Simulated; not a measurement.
## Equilibrium volume of Al by functional

```xyz
2
Lattice="0.0000 3.0233 3.0233 3.0233 0.0000 3.0233 3.0233 3.0233 0.0000" Properties=species:S:1:pos:R:3 pbc="T T T"
Al    0.0000    0.0000    0.0000
Al    1.5117    1.5117    1.5117
```

The cell was built from the diamond type and relaxed in the same program, and has space group Fd-3m; it needn't be a known or the stable phase.

All-electron LAPW, scalar-relativistic.

Numerical set-up: a Γ-centred 9×9×9 k mesh, Fermi–Dirac smearing of 0.08 eV, basis error target 0.25 meV/atom, no spin polarisation.

With PBE, a Birch–Murnaghan fit over five volumes gives V0 = 27.61 Å³/atom, B0 = 37.2 GPa and B0′ = 4.20. At the listed cell (27.64 Å³/atom) the functionals give these pressures:

```json
{"functional": "PBE", "P (GPa)": "-0.04"}
{"functional": "LDA", "P (GPa)": "-1.87"}
{"functional": "PBEsol", "P (GPa)": "-1.02"}
{"functional": "r²SCAN", "P (GPa)": "-0.41"}
```

(1) Taking the stiffness at this cell, B = B0 + B0′P = 37.1 GPa, to hold for all functionals, estimate each one's zero-pressure volume for this shape.

(2) A second r²SCAN run at V/V(cell) = 1.04 gives -1.81 GPa. Use both r²SCAN points to improve its estimate.

Results:

(1) Murnaghan's form from the cell, V0 = V (1 − B0′P/B)^(−1/B0′), gives LDA 26.40, PBEsol 26.92, r²SCAN 27.33 Å³/atom, against 27.61 for PBE; in length, LDA -1.5 %, PBEsol -0.8 %, r²SCAN -0.3 % from PBE. Each functional's own stiffness differs, by 20 to 30 % at times, and the shifts of volume are uncertain by as much.

(2) The mean modulus over that step is −ΔP/Δln V = 36 GPa. A Murnaghan curve with the same B0′ through both points has B0 = 40 GPa and V0 = 27.35 Å³/atom, which confirms the first estimate of 27.33.

Cost: 9 timed runs behind this (inputs of 2 atoms) took 4.5 to 9.1 s of wall time each (median 5.7 s), on one thread (processor not recorded). The program was a development build.
